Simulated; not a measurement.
# TaP2 (CdI2 type): other levels of theory at one geometry

An exercise on one series of results from a longer session: the logs are not shown, and one member is left open.

Computed with an electronic-structure code (DFT at several levels, plane waves, PAW, unless a step's input says otherwise).

1 further run of the same task is left out (it didn't finish). Runs told in other sessions of the task aren't counted.

**The starting structure**

The structure is trigonal, space group P-3m1 (No. 164). The conventional cell has a = 3.181 Å, b = 3.181 Å, c = 5.432 Å, α = 90.00°, β = 90.00°, γ = 120.00°. Ta (site symmetry -3m) has 6 P at 2.54 Å in its first shell of neighbours. P (site symmetry 3m) has 3 Ta at 2.54 Å and 3 P at 2.66 Å in its first shell of neighbours.

Coordinates:

```
Ta P
1.0
     3.18133    0.00000    0.00000
    -1.59066    2.75511    0.00000
     0.00000    0.00000    5.43169
Ta P
1 2
Direct
  0.00000 0.00000 0.00000
  0.33333 0.66667 0.32245
  0.66667 0.33333 0.67755
```

This cell comes from an earlier session at PBE: 15.869 Å³/atom at 0.00 GPa, on a 12×12×8 mesh, a metal on this mesh.

Levels to run: PBE+SOC; r²SCAN; PBEsol; LDA. Hardware: 2 threads of Arm Neoverse V1, shared host.

Set-up of the first run:

input.yaml

```yaml
crystal:
  lattice:
    - [3.1813296103, 0.0, 0.0]
    - [-1.5906648051, 2.7551122604, 0.0]
    - [0.0, 0.0, 5.4316850534]
  atoms:
    - { symbol: Ta, position: [0.0, 0.0, 0.0] }
    - { symbol: P, position: [0.3333333333, 0.6666666667, 0.3224528536] }
    - { symbol: P, position: [0.6666666667, 0.3333333333, 0.6775471464] }
basis:
  ecutwfc: 420
  ecutrho_ratio: 4
kpoints:
  mp_grid: { grid: [12, 12, 8] }
hamiltonian:
  xc: pbe
scf:
  occupations: { method: gaussian, width: 0.05 }
output:
  forces: true
  stress: true
  eigenvalues: true
  populations: true
  dos: { projected: true, de: 0.02 }
  write_density: true
  write_potential: true
  elf: true
  volumetric_format: npy
magnetization:
  noncollinear: true
  spin_orbit: true
```

Run with:

```sh
> dft run input.yaml --threads 2 --pin off --max-ram 2662MiB --backend cpu --events-out ev --progress --plain --runs-dir out
```

Steps of the session up to this table: PBE+SOC; r²SCAN; PBEsol; LDA.

One table of the session follows, with a row left open; its other results are not shown here.

```
  level  pressure (GPa)
    PBE             0.0
    LDA            -7.9
 PBEsol               ?
PBE+SOC            -0.1
 r²SCAN            -1.2
```

**Question.** Estimate the row for PBEsol.

**Answer.** pressure (GPa): -5.2. In the column «pressure (GPa)» it lies between LDA (-7.9) and r²SCAN (-1.2).

The pressure runs from -7.9 GPa (LDA) to 0.0 GPa (PBE); a negative pressure means that level wants a smaller cell, a positive one a larger cell. Total energies of different levels have different zeros and can't be compared.

Wall times with 3 atoms in the input: LDA single point, 3.3 s; PBEsol single point, 3.4 s; r2SCAN single point, 9.1 s; PBE single point, 24 s; PBE single point with spin-orbit coupling, 27 s. They ran on 2 threads of Arm Neoverse V1. Each time covers all that its run computed. The machines were shared, so the times are rough. The program was a development build.
